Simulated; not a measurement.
LaCoO3 (perovskite structure)

The computed numbers are results of PBE+U (U_eff = 3.3 eV on Co 3d), scalar-relativistic (collinear spin) in a plane-wave PAW code at 420 eV, Γ-centred 6×6×6 mesh, 0.05 eV Gaussian smearing. The datasets are the program's generated set soft_2.

```
CELL_PARAMETERS angstrom
3.87769 0.00000 0.00000
0.00000 3.87769 0.00000
0.00000 0.00000 3.87769
ATOMIC_POSITIONS crystal
La 0.00000 0.00000 0.00000
Co 0.50000 0.50000 0.50000
O 0.00000 0.50000 0.50000
O 0.50000 0.50000 0.00000
O 0.50000 0.00000 0.50000
```

The start was a prototype's sites filled with these elements; the Crystallography Open Database holds the compound in this structure. The ideal cubic cell shuts out tilts of the octahedra, which such structures often take.

Magnetic state: ferromagnetic, site spin moments Co 1.93 μB.

The cell has space group Pm-3m (read at 0.01 Å). In it the stress is 0.00, 0.00, -0.01, 0.33, 0.33, 0.33 GPa, so the shape isn't fully relaxed, and the largest force component 0.000 eV/Å. Each change below starts from this cell, without further relaxation. Stress is in GPa, positive in compression, in the order xx, yy, zz, yz, xz, xy; energies are counted from the cell above and are free energies with the smearing's entropy, which match forces and stress in a metal.

Task: What happens when atom 3 (O) is moved by 0.12 Å along z?

Result: The energy changes by 18.4 meV per cell, and the force on it along the shift is -0.310 eV/Å (−F/u = 2.58 eV/Å²). Stress: -0.22, 0.28, 0.51, 0.30, 0.34, 0.35.
```
atom  Fx (eV/Å)      Fy      Fz
 La1     -0.009  -0.003  -0.084
 Co2      0.029   0.014   0.172
  O3      0.003  -0.013  -0.310
  O4     -0.005  -0.017   0.309
  O5     -0.018   0.019  -0.087
```
In a harmonic crystal the energy would rise by −½F·u = ½ × 2.58 × 0.12² eV = 18.6 meV, which matches.

Task: What stress follows from an engineering strain of 3 % in xx, atoms carried along?

Result: -7.57, -3.05, -3.05, 0.23, 0.30, 0.30 GPa; the energy changes by 42.5 meV per cell. Spin moments: Co 1.95 μB.
The change of the stress over the strain gives a clamped-atom stiffness of about 252 GPa for this component, a secant value that lies under the elastic constant in tension and over it in compression, by several per cent for each per cent of strain.
In a harmonic crystal the energy would rise by V(½Cε² − σ₀ε), with σ₀ the stress of the unstrained cell, = 41.3 meV, which matches.

Task: All atoms and the cell are disturbed at random:
```xyz
5
Lattice="3.8314 -0.0058 -0.0545 -0.0058 3.8849 -0.0056 -0.0545 -0.0056 4.0101" Properties=species:S:1:pos:R:3 pbc="T T T"
La    0.0102    0.0082    0.0022
Co    1.8698    1.9124    1.9664
O     0.0293    1.9034    2.0072
O     1.8792    1.9588   -0.0428
O     1.8682    0.0275    1.9919
```
Give the energy change, the stress and the forces.

Result: 146.7 meV per cell; stress 0.91, -1.56, -7.13, 0.58, 2.41, 0.39 GPa. Spin moments: Co 1.89 μB.
```tsv
atom	Fx (eV/Å)	Fy	Fz
La1	0.042	-0.011	-0.060
Co2	1.017	0.770	-0.028
O3	-1.473	0.131	-0.087
O4	0.206	0.001	0.228
O5	0.208	-0.891	-0.054
```

With a Hubbard U or exact exchange the result depends on the state in which the open shell ends, and a lower one can't be excluded. Spin–orbit coupling, which matters for such heavy elements, is left out. The order of the orbitals lowers the symmetry, along an axis that is one of several equivalent ones. Site moments are of spin, integrated over atomic spheres. No antiparallel order was tried. The relaxed cell is 5 % larger in volume than the cell of this structure in the Crystallography Open Database (11.15 Å³/atom, 1954).

The Co moment of 1.93 μB points to intermediate-spin Co(III), with a hole in t2g and an electron in the σ-antibonding eg states. This disagrees with the nonmagnetic low-spin ground state known for LaCoO3. The Hubbard term probably favours the magnetic solution by strengthening the effective exchange against the ligand field. The eg occupation may also contribute to the oversized cell, alongside PBE's tendency to overestimate volumes.

The equal normal stresses and equal shear stresses of the starting cell single out a body diagonal. This suggests trigonal ordering within t2g rather than a tetragonal eg Jahn–Teller distortion.

Oxygen is held softly across the Co–O–Co line, whereas the disturbed cell shows much larger forces where Co–O bonds are compressed. This is the usual perovskite contrast between stiff σ bonds, with their short-range repulsion, and easy bending. The restoring force on a single oxygen sublattice doesn't establish stability against cooperative octahedral rotations, which belong to the zone boundary.

Cost: 4 timed runs behind this (inputs of 5 atoms) took 12 to 20 s of wall time each, on 4 threads of Intel Xeon 6975P-C (Granite Rapids). Launch command: `dft run input.yaml --threads 4 --pin off --max-ram 8192MiB --backend cpu --events-out ev --progress --plain --runs-dir out`. The hosts were shared, and the program was a development build.
